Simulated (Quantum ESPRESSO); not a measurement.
# NaF (Villiaumite): modes at Γ and the response to a field, part 3 of 5

Which modes does NaF (Villiaumite) have at the zone centre?

Quantum ESPRESSO 7.5; DFT PBEsol, scalar-relativistic, plane waves, GBRV ultrasoft pseudopotentials.

So far. Step 5 (Zone-centre response): The acoustic modes at Γ come out as far as 10.3 cm⁻¹ from zero, where they should vanish, a sizeable error of basis and grid or of the response kernel of this functional; the Born charges miss their sum rule by 0.0048 e, which is good. Step 6 (Zone-centre analysis): The rule moves no optical mode by more than 0.2 cm⁻¹.

## (7) A frozen mode

The atoms are moved along one mode, by 0.015 Å at most in any Cartesian component, and the restoring forces give its frequency without the response code: a check of the response kernel of this functional.

The input, frozen.in:

```
&control
   calculation = 'scf'
   prefix = 'x'
   outdir = './tmp'
   pseudo_dir = './pseudo'
   tprnfor = .true.
/
&system
   ibrav = 2
   celldm(1) = 8.77978103
   nat = 2
   ntyp = 2
   ecutwfc = 55.0
   ecutrho = 440.0
   occupations = 'fixed'
   nbnd = 10
/
&electrons
   conv_thr = 1.0d-11
   mixing_beta = 0.7
   electron_maxstep = 100
/
ATOMIC_SPECIES
 Na     22.9898  Na.upf
 F      18.9984  F.upf
ATOMIC_POSITIONS crystal
 Na     0.002668008  -0.002668008   0.002668008
 F      0.496771458   0.503228542   0.496771458
K_POINTS automatic
 8 8 8 0 0 0
```

On the command line:

```
$ OMP_NUM_THREADS=1 mpirun -n 4 pw.x -nk 4 -in frozen.in > frozen.out
```

The program printed:

```text
[banners, grids, parts of the stress and lines that vanish by symmetry left out]
[banner, memory and clock lines left out]
Program PWSCF v.7.5

     G-vector sticks info

     bravais-lattice index     =            2
     lattice parameter (alat)  =       8.7798  a.u.
     unit-cell volume          =     169.1964 (a.u.)^3
     number of atoms/cell      =            2
     number of atomic types    =            2
     number of electrons       =        16.00
     number of Kohn-Sham states=           10
     kinetic-energy cutoff     =      55.0000  Ry
     charge density cutoff     =     440.0000  Ry
     scf convergence threshold =      1.0E-11
     mixing beta               =       0.7000
     number of iterations used =            8  plain     mixing
     Exchange-correlation= SLA  PW   PSX  PSC
                           (   1   4  10   8   0   0   0)

     celldm(1)=   8.779781  celldm(2)=   0.000000  celldm(3)=   0.000000
     celldm(4)=   0.000000  celldm(5)=   0.000000  celldm(6)=   0.000000

     crystal axes: (cart. coord. in units of alat)
               a(1) = (  -0.500000   0.000000   0.500000 )
               a(2) = (   0.000000   0.500000   0.500000 )
               a(3) = (  -0.500000   0.500000   0.000000 )

     reciprocal axes: (cart. coord. in units 2 pi/alat)
               b(1) = ( -1.000000 -1.000000  1.000000 )
               b(2) = (  1.000000  1.000000  1.000000 )
               b(3) = ( -1.000000  1.000000 -1.000000 )

     PseudoPot. # 1 for Na read from file:
     ./pseudo/Na.upf
     Pseudo is Ultrasoft, Zval =  9.0
     Using radial grid of  819 points,  5 beta functions with:
                l(1) =   0
                l(2) =   0
                l(3) =   1
                l(4) =   1
                l(5) =   2
     Q(r) pseudized with  8 coefficients,  rinner =    1.250   1.250   1.250
                                                       1.250   1.250

     PseudoPot. # 2 for F  read from file:
     ./pseudo/F.upf
     Pseudo is Ultrasoft, Zval =  7.0
     Using radial grid of  799 points,  4 beta functions with:
                l(1) =   0
                l(2) =   0
                l(3) =   1
                l(4) =   1
     Q(r) pseudized with  8 coefficients,  rinner =    0.950   0.950   0.950

     atomic species   valence    mass     pseudopotential
     Na                9.00    22.98980     Na( 1.00)
     F                 7.00    18.99840     F ( 1.00)

      8 Sym. Ops. (no inversion) found

   Cartesian axes

     site n.     atom                  positions (alat units)
         1        Na     tau(   1) = (  -0.0026680   0.0000000   0.0000000  )
         2        F      tau(   2) = (  -0.4967715   0.5000000   0.5000000  )

     number of k points=    59
                       cart. coord. in units 2pi/alat
        k(    1) = (   0.0000000   0.0000000   0.0000000), wk =   0.0039062
        k(    2) = (  -0.1250000   0.1250000  -0.1250000), wk =   0.0312500
        k(    3) = (  -0.2500000   0.2500000  -0.2500000), wk =   0.0312500
        [... further k-points left out ...]

     Dense  grid:    26469 G-vectors     FFT dimensions: (  45,  45,  45)

     Smooth grid:     9377 G-vectors     FFT dimensions: (  30,  30,  30)

     Initial potential from superposition of free atoms

     starting charge      15.9936, renormalised to      16.0000
     Starting wfcs are    9 randomized atomic wfcs +    1 random wfcs

     per-process dynamical memory:    26.5 Mb

     Self-consistent Calculation

     iteration #  1     ecut=    55.00 Ry     beta= 0.70
     Davidson diagonalization with overlap
     ethr =  1.00E-02,  avg # of iterations =  4.3

     total energy              =    -143.82845395 Ry
     estimated scf accuracy    <       0.19854758 Ry

     iteration #  2     ecut=    55.00 Ry     beta= 0.70
     Davidson diagonalization with overlap
     ethr =  1.24E-03,  avg # of iterations =  2.1

     total energy              =    -143.87138730 Ry
     estimated scf accuracy    <       0.21943178 Ry

     iteration #  3     ecut=    55.00 Ry     beta= 0.70
     Davidson diagonalization with overlap
     ethr =  1.24E-03,  avg # of iterations =  2.0

     total energy              =    -143.91541599 Ry
     estimated scf accuracy    <       0.00139201 Ry

     iteration #  4     ecut=    55.00 Ry     beta= 0.70
     Davidson diagonalization with overlap
     ethr =  8.70E-06,  avg # of iterations =  2.8

     total energy              =    -143.91560641 Ry
     estimated scf accuracy    <       0.00003820 Ry

     iteration #  5     ecut=    55.00 Ry     beta= 0.70
     Davidson diagonalization with overlap
     ethr =  2.39E-07,  avg # of iterations =  2.1

     total energy              =    -143.91561110 Ry
     estimated scf accuracy    <       0.00000233 Ry

     iteration #  6     ecut=    55.00 Ry     beta= 0.70
     Davidson diagonalization with overlap
     ethr =  1.46E-08,  avg # of iterations =  2.0

     total energy              =    -143.91561154 Ry
     estimated scf accuracy    <       0.00000043 Ry

     iteration #  7     ecut=    55.00 Ry     beta= 0.70
     Davidson diagonalization with overlap
     ethr =  2.71E-09,  avg # of iterations =  1.0

     total energy              =    -143.91561156 Ry
     estimated scf accuracy    <          9.2E-09 Ry

     iteration #  8     ecut=    55.00 Ry     beta= 0.70
     Davidson diagonalization with overlap
     ethr =  5.72E-11,  avg # of iterations =  2.0

     total energy              =    -143.91561156 Ry
     estimated scf accuracy    <          4.3E-10 Ry

     iteration #  9     ecut=    55.00 Ry     beta= 0.70
     Davidson diagonalization with overlap
     ethr =  2.69E-12,  avg # of iterations =  1.2

     total energy              =    -143.91561156 Ry
     estimated scf accuracy    <          6.2E-11 Ry

     iteration # 10     ecut=    55.00 Ry     beta= 0.70
     Davidson diagonalization with overlap
     ethr =  3.88E-13,  avg # of iterations =  2.0

     End of self-consistent calculation

          k = 0.0000 0.0000 0.0000 (  1211 PWs)   bands (ev):

   -46.1570 -18.3986 -18.1986 -18.1986 -18.1954   0.6478   0.6478   0.6478
     6.7634  19.4153

          k =-0.1250 0.1250-0.1250 (  1185 PWs)   bands (ev):

   -46.1551 -18.6096 -18.2005 -18.2004 -17.9653   0.3477   0.6089   0.6089
     7.3106  17.6697

     [... levels at further k-points left out ...]

     highest occupied, lowest unoccupied level (ev):     0.6478    6.7634

!    total energy              =    -143.91561156 Ry
     estimated scf accuracy    <          3.0E-13 Ry

     The total energy is the sum of the following terms:
     one-electron contribution =     -87.04391418 Ry
     hartree contribution      =      50.10480808 Ry
     xc contribution           =     -23.45486721 Ry
     ewald contribution        =     -83.52163826 Ry

     convergence has been achieved in  10 iterations

     Forces acting on atoms (cartesian axes, Ry/au):

     atom    1 type  1   force =     0.00239959   -0.00000000    0.00000000
     atom    2 type  2   force =    -0.00239959    0.00000000   -0.00000000

     Total force =     0.003394     Total SCF correction =     0.000000

     XML data file, charge density, pseudopotentials, collected wavefunctions
```

The job ended after 4.1 s (4 MPI ranks of Arm Neoverse V2, shared host; 16 s of CPU time).

Numbers from this step:

* gap on the k-mesh: 6.116 eV
* frequency from the forces: 242.6 cm⁻¹
* frequency from linear response: 242 cm⁻¹

The forces give 242.6 cm⁻¹ against 242.0 cm⁻¹ from linear response after the sum rule.

## (8) Modes along a direction of q (1 0 0)

A longitudinal polar mode sets up a macroscopic field that stiffens it; the term hangs on the direction from which q goes to zero.

The input, dynmat.in:

```
&input
   fildyn = 'g.dyn'
   asr = 'simple'
   fileig = 'dynmat.eig'
   q(1) = 1.0
   q(2) = 0.0
   q(3) = 0.0
/
```

On the command line:

```
$ dynmat.x -in dynmat.in > dynmat.out
```

The program printed:

```text
[banner, memory and clock lines left out]
Program DYNMAT v.7.5

     Reading Dynamical Matrix from file g.dyn
     ...Force constants read
     ...epsilon and Z* read

     Polarizability (A^3 units)
     multiply by 0.770997 for Clausius-Mossotti correction
         1.777844    0.000000   -0.000000
         0.000000    1.777844    0.000000
        -0.000000    0.000000    1.777844

     IR activities are in (D/A)^2/amu units

# mode   [cm-1]    [THz]      IR
    1     -0.00   -0.0000    0.0000
    2     -0.00   -0.0000    0.0000
    3     -0.00   -0.0000    0.0000
    4    242.04    7.2561    2.2747
    5    242.04    7.2561    2.2747
    6    401.13   12.0257    2.2747
```

Wall time 0.52 s (1 thread).

This step gave:

```yaml
highest_mode_moved_by_the_lo_to_term: 401.1 cm⁻¹
```

Zone-centre frequencies as printed; negative means imaginary. Modes:

| mode | frequency (cm⁻¹) |
| --- | --- |
| 1 | 0 |
| 2 | 0 |
| 3 | 0 |
| 4 | 242 |
| 5 | 242 |
| 6 | 401.1 |

The field moves one mode, from 242 to 401 cm⁻¹; the others stay.

## (9) Self-consistent run for the response, volume × 0.94

Bonds stiffen under compression, so frequencies follow the volume; the atoms are not relaxed anew.

The input, scf.in:

```
&control
   calculation = 'scf'
   prefix = 'x'
   outdir = './tmp'
   pseudo_dir = './pseudo'
   tprnfor = .true.
   tstress = .true.
/
&system
   ibrav = 2
   celldm(1) = 8.60055153
   nat = 2
   ntyp = 2
   ecutwfc = 55.0
   ecutrho = 440.0
   occupations = 'fixed'
   nbnd = 10
/
&electrons
   conv_thr = 1.0d-12
   mixing_beta = 0.7
   electron_maxstep = 100
/
ATOMIC_SPECIES
 Na     22.9898  Na.upf
 F      18.9984  F.upf
ATOMIC_POSITIONS crystal
 Na     0.000000000   0.000000000   0.000000000
 F      0.500000000   0.500000000   0.500000000
K_POINTS automatic
 8 8 8 0 0 0
```

On the command line:

```
$ OMP_NUM_THREADS=1 mpirun -n 4 pw.x -nk 4 -in scf.in > scf.out
```

The program printed:

```text
[banners, grids, parts of the stress and lines that vanish by symmetry left out]
[banner, memory and clock lines left out]
Program PWSCF v.7.5

[...]
kinetic-energy cutoff     =      55.0000  Ry
     charge density cutoff     =     440.0000  Ry
     scf convergence threshold =      1.0E-12
[...]
Exchange-correlation= SLA  PW   PSX  PSC
                           (   1   4  10   8   0   0   0)
[...]
48 Sym. Ops., with inversion, found
[...]
number of k points=    29
[...]
End of self-consistent calculation
[...]
highest occupied, lowest unoccupied level (ev):     1.1056    7.5483
!    total energy              =    -143.91451425 Ry
[...]
convergence has been achieved in  11 iterations
[...]
atom    1 type  1   force =     0.00000000    0.00000000    0.00000000
     atom    2 type  2   force =     0.00000000    0.00000000    0.00000000
     Total force =     0.000000     Total SCF correction =     0.000000
[...]
total   stress  (Ry/bohr**3)                   (kbar)     P=       35.02
[...]
XML data file, charge density, pseudopotentials, collected wavefunctions
```

Elapsed: 3.1 s, on 4 MPI ranks; 12 s of CPU time.

Read from the output:

```yaml
volume_per_atom: 11.78 Å³
pressure: 3.502 GPa
gap_on_the_k_mesh: 6.443 eV
```

(Continued in part 4 of 5.)

[Host names and launcher messages were left out of these logs when they were recorded.]

[Logs are printed without paths, hosts, clocks, repeated set-up lines and the standing remarks that a program may print on its own settings, such as how far it seeks lower states.]

[Hosts, paths, dates, database ids (printed as entryN), source tags and the programs' standing remarks are cut or masked in the printed files.]
